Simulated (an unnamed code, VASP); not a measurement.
**One calculation of Li2S, two programs**

File INCAR:

```
SYSTEM = Li2S
PREC = Accurate
ENCUT = 600
EDIFF = 1E-7
ISMEAR = -1
SIGMA = 0.08
LREAL = .False.
LASPH = .True.
NELM = 100
ALGO = Normal
ISIF = 3
LWAVE = .False.
LCHARG = .False.
GGA = PE
IBRION = 2
NSW = 100
EDIFFG = -0.005
```

KPOINTS

```
regular mesh
0
Gamma
  12 12 12
  0 0 0
```

Contents of POSCAR:

```
Li2S
1.0
    0.0000000000      2.5971109130      2.5971109130
    2.5971109130      0.0000000000      2.5971109130
    2.5971109130      2.5971109130      0.0000000000
S Li
1 2
Direct
    0.0000000000      0.0000000000      0.0000000000
    0.2500000000      0.2500000000      0.2500000000
    0.7500000000      0.7500000000      0.7500000000
```

Input for the unnamed code:

```yaml
crystal:
  lattice:
    - [0.0, 2.597110913, 2.597110913]
    - [2.597110913, 0.0, 2.597110913]
    - [2.597110913, 2.597110913, 0.0]
  atoms:
    - { symbol: S, position: [0.0, 0.0, 0.0] }
    - { symbol: Li, position: [0.25, 0.25, 0.25] }
    - { symbol: Li, position: [0.75, 0.75, 0.75] }
kpoints:
  mp_grid: { grid: [12, 12, 12] }
scf:
  occupations: { method: fermi_dirac, width: 0.08 }
hamiltonian:
  xc: pbe
  pseudopotentials: { kind: paw }
output:
  forces: true
  stress: true
relax:
  f_tol: 0.005
  max_steps: 80
  cell: {}
```

Alike in both runs: task relaxation of cell and atoms; functional PBE; k mesh 12 × 12 × 12; occupations fermi-dirac, width 0.08 eV; no spin polarisation.

|  | VASP | unnamed code |
| --- | --- | --- |
| version | VASP 6.6.1 | unnamed code |
| potentials or method | VASP PAW PBE potentials, release 64 (S, Li_sv) | PAW with the unnamed code's default frozen-core files, scalar-relativistic |
| plane-wave cutoff (eV) | 600 | 420 |
| valence electrons in the cell | 12 | 12 |

```tsv
	VASP	unnamed code	unnamed code less VASP
relaxed volume (Å³/atom)	15.40	15.48	+0.081
relaxed cell length with the largest relative difference (Å)	4.027	4.034	+0.0071
energy change over the relaxation (meV/atom)	-185	-186	-1.4
```

Caveats: the cutoff is under 1.25 times the usual one of these potentials, so pressure, stress and relaxed cells hold a basis-set (Pulay) error (VASP); the volume moved by over 15 %. A k mesh can miss the band edges.
